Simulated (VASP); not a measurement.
Zn (an interface model):

```
Zn
1.0
     2.68593    0.00000    0.00000
    -1.34297    2.32608    0.00000
     0.00000    0.00000   29.39011
Zn
12
Direct
  0.00000 0.00000 0.00046
  0.33333 0.66667 0.08385
  0.00000 0.00000 0.16615
  0.33333 0.66667 0.24954
  0.66667 0.33333 0.33379
  0.00000 0.00000 0.41719
  0.66667 0.33333 0.49948
  0.00000 0.00000 0.58288
  0.33333 0.66667 0.66712
  0.66667 0.33333 0.75052
  0.33333 0.66667 0.83281
  0.66667 0.33333 0.91621
```

The cell was built by a generator and needn't be a form met in nature.

Base run:

```yaml
Program: VASP 6.6.1
Functional: PBE
Potentials_or_basis: VASP PAW PBE potentials, release 64 (Zn)
Cutoff: 520 eV
k_mesh: 20 × 20 × 3
Occupations: methfessel-paxton, width 0.1 eV
Spin: no spin polarisation
```

Its results: band gap on the k mesh none (metal or under the smearing width); pressure -0.3 GPa; largest force 0.009 eV/Å.

The run is repeated on the same cell with these changes: k mesh from 20 × 20 × 3 to 6 × 6 × 1. What comes out?

Band gap on the k mesh none (metal or under the smearing width); pressure 0.4 GPa; largest force 0.014 eV/Å.

Caveats: some runs use coarse meshes.

Not every run made on this cell is shown here.

Time and hardware: of two timed runs behind this (PBE single point; inputs of 12 atoms), the shorter took 33 s of wall time and the longer 6.9 min, on 4 MPI ranks of Intel Xeon 6975P-C (Granite Rapids). Launch command: `mpirun -np 4 vasp_std > vasp.out`. The hosts were shared, so the times are rough.
